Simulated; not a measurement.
**ThSb (zincblende): response to moved atoms and strain**

How does ThSb (zincblende) push back when it is distorted? Each run changes the relaxed cell in one way. This structure was made by substitution into a known type, so it needn't be the compound's stable form.

Program: an electronic-structure code. Level of theory: DFT r²SCAN, scalar-relativistic, plane waves, PAW. These are calculated values, not measurements.

### Step 1. Starting point

The structure is cubic, space group F-43m (No. 216). The conventional cell has a = 7.072 Å, b = 7.072 Å, c = 7.072 Å, α = 90.00°, β = 90.00°, γ = 90.00°. Around Th (site symmetry -43m) lie 4 Sb at 3.06 Å. Sb (site symmetry -43m) is surrounded by 4 Th at 3.06 Å.

Coordinates:

```xyz
2
Lattice="0.0000 3.5359 3.5359 3.5359 0.0000 3.5359 3.5359 3.5359 0.0000" Properties=species:S:1:pos:R:3 pbc="T T T"
Th    0.0000    0.0000    0.0000
Sb    1.7680    1.7680    1.7680
```

An earlier run at r²SCAN left this cell at 44.209 Å³/atom and 0.05 GPa (8×8×8 mesh).

The changes: atom 1 (Th) moved 0.05 Å along y; strain e4 = +0.02, atoms carried along; all atoms moved at random (σ = 0.03 Å), cell strained at random (1 %).

### Step 2. Atom 1 (Th) moved 0.05 Å along y

input.yaml

```yaml
crystal:
  lattice:
    - [0.0, 3.5359399364, 3.5359399364]
    - [3.5359399364, 0.0, 3.5359399364]
    - [3.5359399364, 3.5359399364, 0.0]
  atoms:
    - { symbol: Th, position: [0.0070702558, -0.0070702558, 0.0070702558] }
    - { symbol: Sb, position: [0.25, 0.25, 0.25] }
basis:
  ecutwfc: 500
  ecutrho_ratio: 4
kpoints:
  mp_grid: { grid: [8, 8, 8] }
hamiltonian:
  xc: r2scan
scf:
  occupations: { method: gaussian, width: 0.05 }
output:
  forces: true
  stress: true
  eigenvalues: true
```

Log (excerpt; [...] marks lines left out):

```text
Warning: RAYON_NUM_THREADS=2 ignored (pool sized by the plan → 2); use --threads N
[...]
Pseudopotentials: kind: paw
Pseudopotential: Th, paw, valence charge 12, recommended cutoff 500 eV (meta_gga), Th.paw
Pseudopotential: Sb, paw, valence charge 15, recommended cutoff 500 eV (meta_gga), Sb.paw
Functional definition: r2SCAN
[...]
Crystal: 2 atoms, lattice volume = 88.419 Å³
Basis set: ecut = 500 eV, 2229 PW (Γ), exchange–correlation on 160×160×160 points (64 copies of the dense FFT grid, shifted against one another)
Bands: 18, of which v1, the nominal top of the filled ones, is band 14 counted from 1 (13 counted from 0)
Symmetry: 4 space group operations
Space group: Imm2 (ITA 44), of the structure as read, at distance tolerance 4.5e-5 Å
k-points: 95 of 512 (time reversal used)
[...]
SCF iter   1: F=—  HF=-19744.196294 eV  |F-HF|=—  |Δ(HF+E_count)|=         —  Δρ=1.05e-2  dr2=2.08e-1  dr2_τ=1.10e-2  ethr=1.77e-3  ⟨swp⟩=5.3  Hψ=8107  notcnv=0
[...]
SCF iter   8: F=-19744.182160 eV  HF=-19744.182160 eV  |F-HF|=1.45e-8  |Δ(HF+E_count)|=   4.55e-7  Δρ=4.45e-6  dr2=2.10e-8  dr2_τ=3.95e-10  ethr=3.70e-10  ⟨swp⟩=9.1  Hψ=9392  notcnv=0
[...]
SCF converged after 8 iterations
Free energy (F): -19744.182160 eV
[...]
E sigma→0 (E₀):  -19744.181702 eV
Entropy (-TS):   -0.000916 eV (-0.458 meV/atom)
Fermi energy:    8.562766 eV
[...]
--- Forces (eV/Å), atoms counted from 1 ---
  atom   1  Th     0.00000000    -0.33710825     0.00000000
  atom   2  Sb    -0.00000000     0.33710326    -0.00000000
[...]
--- Stress (GPa, compression-positive) ---
        0.108979       0.000000       1.072167
        0.000000       0.057790       0.000000
        1.072167       0.000000       0.108979
  P = ⅓ Tr σ = 0.0919 GPa (0.919 kbar)
--- Band table (eV; the first three rows and the last of 95) ---
  k-point 0: bands = ["-33.5481", "-20.8596", "-20.8571", "-20.8546", "-20.8209", "-20.8208", "-10.9521", "-10.9440", "-10.9375", "-1.7071", "5.4381", "5.4593", "5.4876", "8.3857", "9.6100", "9.6130", "9.6185", "9.6248"]
[...]
```

Wall time 43 s (2 threads of an x86-64 CPU, shared host); peak memory 0.69 GiB.

In short: volume 44.209 Å³/atom, pressure 0.09 GPa, a metal on this mesh.

Forces on the atoms, as numbers:

```tsv
atom	x (eV/Å)	y (eV/Å)	z (eV/Å)
Th1	0.000	-0.337	0.000
Sb2	0.000	0.337	0.000
```

### Step 3. Strain e4 = +0.02, atoms carried along

input.yaml

```yaml
crystal:
  lattice:
    - [0.0, 3.5712993358, 3.5712993358]
    - [3.5359399364, 0.0353593994, 3.5359399364]
    - [3.5359399364, 3.5359399364, 0.0353593994]
  atoms:
    - { symbol: Th, position: [0.0, 0.0, 0.0] }
    - { symbol: Sb, position: [0.25, 0.25, 0.25] }
basis:
  ecutwfc: 500
  ecutrho_ratio: 4
kpoints:
  mp_grid: { grid: [8, 8, 8] }
hamiltonian:
  xc: r2scan
scf:
  occupations: { method: gaussian, width: 0.05 }
output:
  forces: true
  stress: true
  eigenvalues: true
```

Log (excerpt; [...] marks lines left out):

```text
Warning: RAYON_NUM_THREADS=2 ignored (pool sized by the plan → 2); use --threads N
[...]
[... 4 set-up lines as earlier in the session ...]
[...]
Crystal: 2 atoms, lattice volume = 88.410 Å³
Basis set: ecut = 500 eV, 2225 PW (Γ), exchange–correlation on 160×160×160 points (64 copies of the dense FFT grid, shifted against one another)
Bands: 18, of which v1, the nominal top of the filled ones, is band 14 counted from 1 (13 counted from 0)
[... 2 set-up lines as earlier in the session ...]
k-points: 95 of 512 (time reversal used)
[...]
SCF iter   1: F=—  HF=-19744.200631 eV  |F-HF|=—  |Δ(HF+E_count)|=         —  Δρ=1.05e-2  dr2=2.08e-1  dr2_τ=1.10e-2  ethr=1.77e-3  ⟨swp⟩=5.3  Hψ=8076  notcnv=0
[...]
SCF iter   8: F=-19744.186348 eV  HF=-19744.186348 eV  |F-HF|=5.75e-10  |Δ(HF+E_count)|=   8.68e-9  Δρ=1.18e-6  dr2=6.70e-10  dr2_τ=8.09e-11  ethr=3.70e-10  ⟨swp⟩=5.1  Hψ=6362  notcnv=0
[...]
SCF converged after 8 iterations
Free energy (F): -19744.186348 eV
[...]
E sigma→0 (E₀):  -19744.185799 eV
Entropy (-TS):   -0.001098 eV (-0.549 meV/atom)
Fermi energy:    8.551411 eV
[...]
--- Forces (eV/Å), atoms counted from 1 ---
  atom   1  Th     0.23526778    -0.00000000    -0.00000000
  atom   2  Sb    -0.23526333     0.00000000     0.00000000
[...]
--- Stress (GPa, compression-positive) ---
        0.082675       0.000000       0.000000
        0.000000       0.075896      -0.758721
        0.000000      -0.758721       0.075896
  P = ⅓ Tr σ = 0.0782 GPa (0.782 kbar)
--- Band table (eV; the first three rows and the last of 95) ---
  k-point 0: bands = ["-33.5472", "-20.8578", "-20.8555", "-20.8534", "-20.8194", "-20.8193", "-10.9437", "-10.9437", "-10.9425", "-1.7053", "5.4339", "5.4605", "5.4903", "8.3873", "9.6037", "9.6092", "9.6275", "9.6305"]
[...]
```

Run time: 47 s. Hardware: 2 threads of an x86-64 CPU, shared host; peak memory 0.69 GiB.

This gives: volume 44.205 Å³/atom, pressure 0.08 GPa, no gap.

Forces on the atoms, as numbers:

```tsv
atom	x (eV/Å)	y (eV/Å)	z (eV/Å)
Th1	0.235	0.000	0.000
Sb2	-0.235	0.000	0.000
```

### Step 4. All atoms moved at random (σ = 0.03 Å), cell strained at random (1 %)

input.yaml

```yaml
crystal:
  lattice:
    - [-0.0299582973, 3.5658519964, 3.5614452008]
    - [3.5682896609, -0.015934927, 3.5474218304]
    - [3.5189369159, 3.5024758811, 0.033417818]
  atoms:
    - { symbol: Th, position: [0.0035231852, 0.0043052801, -0.0148597888] }
    - { symbol: Sb, position: [0.2464768148, 0.2456947199, 0.2648597888] }
basis:
  ecutwfc: 500
  ecutrho_ratio: 4
kpoints:
  mp_grid: { grid: [8, 8, 8] }
hamiltonian:
  xc: r2scan
scf:
  occupations: { method: gaussian, width: 0.05 }
output:
  forces: true
  stress: true
  eigenvalues: true
```

Log (excerpt; [...] marks lines left out):

```text
Warning: RAYON_NUM_THREADS=2 ignored (pool sized by the plan → 2); use --threads N
[...]
[... 4 set-up lines as earlier in the session ...]
[...]
Crystal: 2 atoms, lattice volume = 89.170 Å³
Basis set: ecut = 500 eV, 2247 PW (Γ), exchange–correlation on 160×160×160 points (64 copies of the dense FFT grid, shifted against one another)
Bands: 18, of which v1, the nominal top of the filled ones, is band 14 counted from 1 (13 counted from 0)
Symmetry: 1 space group operations
Space group: P1 (ITA 1), of the structure as read, at distance tolerance 4.5e-5 Å
k-points: 260 of 512 (time reversal used)
[...]
SCF iter   1: F=—  HF=-19744.102491 eV  |F-HF|=—  |Δ(HF+E_count)|=         —  Δρ=1.05e-2  dr2=2.09e-1  dr2_τ=1.12e-2  ethr=1.77e-3  ⟨swp⟩=5.2  Hψ=22147  notcnv=0
[...]
SCF iter   8: F=-19744.089807 eV  HF=-19744.089807 eV  |F-HF|=1.98e-8  |Δ(HF+E_count)|=   3.48e-7  Δρ=3.97e-6  dr2=1.91e-8  dr2_τ=5.25e-10  ethr=3.70e-10  ⟨swp⟩=8.8  Hψ=24080  notcnv=0
[...]
SCF converged after 8 iterations
Free energy (F): -19744.089807 eV
[...]
E sigma→0 (E₀):  -19744.088800 eV
Entropy (-TS):   -0.002015 eV (-1.008 meV/atom)
Fermi energy:    8.486584 eV
[...]
--- Forces (eV/Å), atoms counted from 1 ---
  atom   1  Th     0.78918913     0.73488692    -0.77586259
  atom   2  Sb    -0.78920209    -0.73488882     0.77584427
[...]
--- Stress (GPa, compression-positive) ---
        0.111605       2.273210      -2.193638
        2.273210       0.129402      -2.335345
       -2.193638      -2.335345       0.236008
  P = ⅓ Tr σ = 0.1590 GPa (1.590 kbar)
--- Band table (eV; the first three rows and the last of 260) ---
  k-point 0: bands = ["-33.6537", "-20.9707", "-20.9508", "-20.9503", "-20.9202", "-20.9200", "-11.0855", "-11.0416", "-11.0376", "-1.7814", "5.3561", "5.3785", "5.4085", "8.2877", "9.4861", "9.4967", "9.5135", "9.5377"]
[...]
```

Run time: 1.7 min. Hardware: 2 threads of an x86-64 CPU, shared host; peak memory 0.92 GiB.

Read off: volume 44.585 Å³/atom, pressure 0.16 GPa, no gap.

Forces on the atoms, as numbers:

```tsv
atom	x (eV/Å)	y (eV/Å)	z (eV/Å)
Th1	0.789	0.735	-0.776
Sb2	-0.789	-0.735	0.776
```

### Step 5. Results

| change | change of free energy (meV/atom) | largest force (eV/Å) | largest change of stress (GPa) |
| --- | --- | --- | --- |
| atom 1 (Th) moved 0.05 Å along y | 4.19 | 0.337 | 1.07 |
| strain e4 = +0.02, atoms carried along | 2.09 | 0.235 | 0.76 |
| all atoms moved at random (σ = 0.03 Å), cell strained at random (1 %) | 50.36 | 1.328 | 2.34 |

Moving atom 1 by 0.05 Å meets a restoring force of 0.337 eV/Å along the move, a force constant of about 6.7 eV/Å². The strain e4 = +0.02 changes that stress component by -0.76 GPa (compression positive), a ratio of 38 GPa; that is a secant over a finite strain with the atoms carried along, not the elastic constant. No change lowers the energy by more than 0.5 meV/atom; other distortions weren't tried. Spin–orbit coupling is left out, though the cell holds Th; in elements this heavy it can shift levels and gaps by tenths of an eV.

Hardware for the timed run behind this: 2 threads of Arm Neoverse V2. The machine was shared with other jobs. The program was a development build.
